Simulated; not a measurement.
Theory: DFT PBE, scalar-relativistic, plane waves, PAW. All cells share a 420 eV cutoff and Γ-centred k meshes spaced about 0.3 Å⁻¹ or finer (0.25 for metals, 2π included). No spin polarisation.

These are static total energies at zero pressure.

Compare these two cells of Cd2Se3, each relaxed at this level.

A.

```cif
data_structure
_symmetry_space_group_name_H-M 'P-3m1'
_symmetry_Int_Tables_number 164
_cell_length_a 4.0048
_cell_length_b 4.0048
_cell_length_c 8.7433
_cell_angle_alpha 90.000
_cell_angle_beta 90.000
_cell_angle_gamma 120.000
_cell_volume 121.44
loop_
_atom_site_label
_atom_site_type_symbol
_atom_site_symmetry_multiplicity
_atom_site_Wyckoff_symbol
_atom_site_fract_x
_atom_site_fract_y
_atom_site_fract_z
_atom_site_occupancy
Cd1 Cd 2 d 0.66667 0.33333 0.80254 1
Se1 Se 2 d 0.66667 0.33333 0.36779 1
Se2 Se 1 a 0.00000 0.00000 0.00000 1
```

B.

```cif
data_structure
_symmetry_space_group_name_H-M 'P-6m2'
_symmetry_Int_Tables_number 187
_cell_length_a 4.4065
_cell_length_b 4.4065
_cell_length_c 9.1693
_cell_angle_alpha 90.000
_cell_angle_beta 90.000
_cell_angle_gamma 120.000
_cell_volume 154.19
loop_
_atom_site_label
_atom_site_type_symbol
_atom_site_symmetry_multiplicity
_atom_site_Wyckoff_symbol
_atom_site_fract_x
_atom_site_fract_y
_atom_site_fract_z
_atom_site_occupancy
Cd1 Cd 1 a 0.00000 0.00000 0.00000 1
Cd2 Cd 1 d 0.33333 0.66667 0.50000 1
Se1 Se 2 i 0.66667 0.33333 0.14038 1
Se2 Se 1 b 0.00000 0.00000 0.50000 1
```

Problem. Which would you expect to be lower, and how large is the difference?

Solution. They are level within the accuracy (under 1 meV/atom apart). A has space group P-3m1 (No. 164), 24.3 Å³/atom and no gap on its mesh; B has space group P-6m2 (No. 187), 30.8 Å³/atom and no gap. Counting Se atoms around Cd (those within 1.25 times the shortest such distance or 1.15 times the sum of covalent radii, 1.27 where that leaves under three; a slash parts the counts of unlike sites), A has Cd 6 and B has Cd 3/6. B holds Se–Se pairs (shortest 2.57 Å); in A the shortest Se–Se distance is 3.27 Å. Both come from trial cells of a structure search, whose lowest cell (R-3m, 26.0 Å³/atom) lies 176 meV/atom below the lower of the two.

For metals, differences of a few meV/atom aren't resolved. Weakly bound directions are ill-defined at this level, which has no dispersion term (P-3m1, P-6m2), and this can change margins and order among such cells. The zero gap of P-6m2 may come from the functional, which often closes small gaps, or the cell may be a true semimetal. Cells relaxed within their symmetry can be saddle points. Some candidate types were left out of the draw beforehand, so a known form may be missing.

Run times: 3 of the runs behind this (PBE cell relaxation; inputs of 5 atoms) took 2 to 5.4 min of wall time each, on one thread of Arm Neoverse V2. Launch command: `dft run input.yaml --threads 1 --pin off --max-ram 2560MiB --backend cpu --events-out ev --progress --plain --runs-dir out`. The hosts were shared, and the program was a development build.
